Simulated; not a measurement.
An input (plane waves, PAW) for CsCl-type SrCd that has something wrong with it:

```yaml
crystal:
  lattice:
    - [4.0626678088, 0.0, 0.0]
    - [0.0, 4.0626678088, 0.0]
    - [0.0, 0.0, 4.0626678088]
  atoms:
    - { symbol: Sr, position: [0.0, 0.0, 0.0] }
    - { symbol: Cd, position: [0.5, 0.5, 0.5] }
basis:
  ecutwfc: 420
  ecutrho_ratio: 4
kpoints:
  mp_grid: { grid: [8, 8, 8] }
hamiltonian:
  xc: pbe
scf:
  occupations: { method: gaussian, width: 0.05 }
  max_iter: 2.5
output:
  forces: true
  stress: true
```

Launched as:
```sh
dft run input.yaml --threads 2 --pin off --max-ram 2662MiB --backend cpu --events-out ev --progress --plain --runs-dir out
```

Task: What is wrong with it?

Result: A value of the wrong type. Against the sound input: scf.max_iter: 2.5.

What the program printed:

```
Error: YAML parse error: error: line 18 column 13: invalid u64
  --> <input>:18:13
   |
```

The input was refused before any iteration. It ran for 0.02 s on 2 threads of Intel(R) Xeon(R) Platinum 8375C CPU @ 2.90GHz (Ice Lake), with other jobs on the host, peak memory 0.03 GiB. The run before the change (PBE, 420 eV, 8×8×8 mesh) gave:

```tsv
run	P (GPa)	gap on the mesh (eV)	cell moment (μB)	largest force component (eV/Å)
sound	0.0	metal	–	0.000
```

The start was a prototype's sites filled with these elements; the Crystallography Open Database holds the compound in this structure.
